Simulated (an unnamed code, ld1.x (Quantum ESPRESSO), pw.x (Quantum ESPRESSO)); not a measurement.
## Equation-of-state test of one RRKJ potential (Re (Z = 75))

- Element: Re
- Generator: ld1.x (Quantum ESPRESSO) 7.5
- Type: norm-conserving RRKJ (Kleinman–Bylander form)
- Functional: PBE
- Relativity: scalar-relativistic
- Frozen core: [Xe] 4f14
- Valence charge: 7
- Reference configuration: 5d5 6s1.75 6p0.25
- Partial waves: 6s (bound): rc 2.70 bohr; 6p (bound): rc 3.70 bohr; 5d (bound): rc 2.20 bohr
- Local potential: all-electron potential smoothed inside 2.10 bohr (lloc = -1)
- Core correction: none
- rho0: 0.01

Atomic tests: cutoffs needed: 30 Ry and 35 Ry (the cutoffs (Ry, on a coarse ladder) from which the occupation-weighted sum of valence levels, in a spherical-Bessel basis at the reference potential, stays within 10 and 1 mRy of its value at 400 Ry); ghost test: ghost state, extra bound levels that the all-electron valence spectrum of the same l lacks: s at -28.3 eV; a true bound ghost makes a file unfit for plane-wave use (spherical-Bessel basis up to 400 Ry, 20 bohr box); largest excitation error: +156 meV (all-electron minus pseudo) for 5d3 6s0 6p0, out of 7 test configurations.

Crystal test: diamond Re in pw.x 7.5, no spin, 8³ k-points, Fermi–Dirac smearing 0.01 Ry, cutoffs 45/180 Ry. The reference is all-electron LAPW (unnamed code) with the same functional, mesh and smearing; V0 and B0 come from Birch–Murnaghan fits to the pressures at five volumes. Errors are pseudo minus all-electron; Δ is the rms difference of the E(V) curves that follow from these fits, minima aligned, over ±6 % about the mean V0. Mesh and smearing are coarse, so the numbers serve the comparison and aren't converged zero-temperature values; the lattice is a test structure that the element need not adopt.

All-electron: a0 = 5.652 Å (V0 = 22.57 Å³/atom), B0 = 176.6 GPa.

Problem. How far does the potential miss the all-electron equation of state?

Solution. mean pressure error (GPa): +36.26. The pressure does not cross zero within the volumes sampled, so no fit is given. The largest radius (3.70 bohr) exceeds half the bond length (2.31 bohr), so the spheres overlap, which is one possible source of error among others. This is a poor potential for the solid. Note: ghost state, extra bound levels that the all-electron valence spectrum of the same l lacks: s at -28.3 eV. A true bound ghost makes a file unfit for plane-wave use. The logarithmic derivative shows an extra or strongly shifted pseudo pole above the reference energy (p near 0.83 Ry).

```json
{"V (Å³/atom)": "21.456", "P all-electron (GPa)": "9.93", "P pseudo (GPa)": "44.83"}
{"V (Å³/atom)": "22.020", "P all-electron (GPa)": "4.57", "P pseudo (GPa)": "40.49"}
{"V (Å³/atom)": "22.585", "P all-electron (GPa)": "-0.13", "P pseudo (GPa)": "36.43"}
{"V (Å³/atom)": "23.150", "P all-electron (GPa)": "-4.26", "P pseudo (GPa)": "32.66"}
{"V (Å³/atom)": "23.714", "P all-electron (GPa)": "-7.88", "P pseudo (GPa)": "29.14"}
```

Problem. At the middle volume, how do free energy and pressure move when the wave cutoff is lowered (ecutrho kept at four times it)?

Solution.

| cutoff (Ry) | shift of F (meV/atom) | shift of P (GPa) |
| --- | --- | --- |
| 20 | +1503.2 | -54.35 |
| 27 | +59.8 | -4.07 |
| 36 | +1.9 | -0.03 |

The run at the middle volume (29 k-points, 17 iterations) took about 20 s on one core of a shared host (Neoverse-V1, 32 threads, 247 GiB, load 13).
